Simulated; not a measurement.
Theory: DFT PBE, scalar-relativistic, plane waves, PAW. All cells share a 420 eV cutoff and Γ-centred k meshes spaced at most about 0.3 Å⁻¹ (about 0.25 or finer for metals, 2π included). Spin is collinear in cells that carry moments; the others ran without spin or lost their moments.

All energies are static (0 K, no zero-point motion).

Question: Which of these relaxed structures of ScSb3S is the lowest in energy?
A.
(no moments)
```cif
data_structure
_symmetry_space_group_name_H-M 'P4/mmm'
_symmetry_Int_Tables_number 123
_cell_length_a 3.8888
_cell_length_b 3.8888
_cell_length_c 11.2482
_cell_angle_alpha 90.000
_cell_angle_beta 90.000
_cell_angle_gamma 90.000
_cell_volume 170.11
loop_
_atom_site_label
_atom_site_type_symbol
_atom_site_symmetry_multiplicity
_atom_site_Wyckoff_symbol
_atom_site_fract_x
_atom_site_fract_y
_atom_site_fract_z
_atom_site_occupancy
Sc1 Sc 1 b 0.00000 0.00000 0.50000 1
Sb1 Sb 2 h 0.50000 0.50000 0.21657 1
Sb2 Sb 1 d 0.50000 0.50000 0.50000 1
S1 S 1 c 0.50000 0.50000 0.00000 1
```

B.
(parallel moments up to 0.8 μB)
```cif
data_structure
_symmetry_space_group_name_H-M 'Pm-3m'
_symmetry_Int_Tables_number 221
_cell_length_a 5.4232
_cell_length_b 5.4232
_cell_length_c 5.4232
_cell_angle_alpha 90.000
_cell_angle_beta 90.000
_cell_angle_gamma 90.000
_cell_volume 159.50
loop_
_atom_site_label
_atom_site_type_symbol
_atom_site_symmetry_multiplicity
_atom_site_Wyckoff_symbol
_atom_site_fract_x
_atom_site_fract_y
_atom_site_fract_z
_atom_site_occupancy
Sc1 Sc 1 b 0.50000 0.50000 0.50000 1
Sb1 Sb 3 c 0.00000 0.50000 0.50000 1
S1 S 1 a 0.00000 0.00000 0.00000 1
```

C.
(no moments)
```cif
data_structure
_symmetry_space_group_name_H-M 'P4/mmm'
_symmetry_Int_Tables_number 123
_cell_length_a 8.0504
_cell_length_b 8.0504
_cell_length_c 9.4915
_cell_angle_alpha 90.000
_cell_angle_beta 90.000
_cell_angle_gamma 90.000
_cell_volume 615.14
loop_
_atom_site_label
_atom_site_type_symbol
_atom_site_symmetry_multiplicity
_atom_site_Wyckoff_symbol
_atom_site_fract_x
_atom_site_fract_y
_atom_site_fract_z
_atom_site_occupancy
Sc1 Sc 1 d 0.50000 0.50000 0.50000 1
Sc2 Sc 1 c 0.50000 0.50000 0.00000 1
Sb1 Sb 2 e 0.00000 0.50000 0.50000 1
Sb2 Sb 4 k 0.20102 0.20102 0.50000 1
S1 S 2 h 0.50000 0.50000 0.75837 1
```

Answer: A. The next of these, C, lies 21 meV/atom higher. Forms: A P4/mmm; C P4/mmm; B antiperovskite type, Pm-3m. Counting S or Sb atoms around Sc (for each partner element, those within 1.25 times its shortest distance or 1.15 times the sum of covalent radii, where it is the nearest in units of that sum or under 1.3; a plus sign parts groups by distance over the sum of covalent radii; a slash parts the counts of unlike sites): A has Sc 4; C has Sc 2/2+4+4; B has Sc 6. C holds Sb–Sb nets (shortest 2.90 Å) (bonds between like non-metal atoms; other contacts aren't counted). All come from invented guesses. The lowest form computed isn't among them: it has space group P6/mmm (No. 191), 32.0 Å³/atom and lies 0.32 eV/atom below the best shown. Even the lowest of the cells shown lies +0.15 eV/atom against the elements.

The k mesh leaves some 4 meV/atom of noise in the energy of each metallic cell. Spin–orbit coupling, which can matter for Sb, is left out. The magnetic state reached may not be the lowest. Cells relaxed within their symmetry can be saddle points. Some structure types and database cells were kept out of the candidates from the start, so a known form may be missing.
